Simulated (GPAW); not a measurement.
The system is CsRe.

```xyz
2
Lattice="0.0000 3.4223 3.4223 3.4223 0.0000 3.4223 3.4223 3.4223 0.0000" Properties=species:S:1:pos:R:3 pbc="T T T"
Cs    1.7112    1.7112    1.7112
Re    3.4223    3.4223    3.4223
```

The cell was built by a generator and needn't be a form met in nature.

Base run:

```yaml
Program: GPAW 26.7.0
Functional: PBEsol
Potentials_or_basis: PAW data sets generated in the run's folder for this functional
Cutoff: 600 eV
Basis: pw
k_mesh: 7 × 7 × 7
Occupations: fermi-dirac, width 0.05 eV
Spin: no spin polarisation
```

Its results: pressure -3.2 GPa.

Task: The run is repeated on the same cell with these changes: functional from PBEsol to BLYP. What comes out?

Result: Pressure 2.0 GPa.

BLYP binds less tightly than PBEsol, so the same cell stands under more pressure.

Wall time of the runs with 2 atoms in the input: PBEsol band structure, 1.7 min; BLYP band structure, 1.9 min. They ran on one thread of Arm Neoverse V2. The times give a sense of scale, and aren't a controlled comparison. The hosts were shared with other jobs.
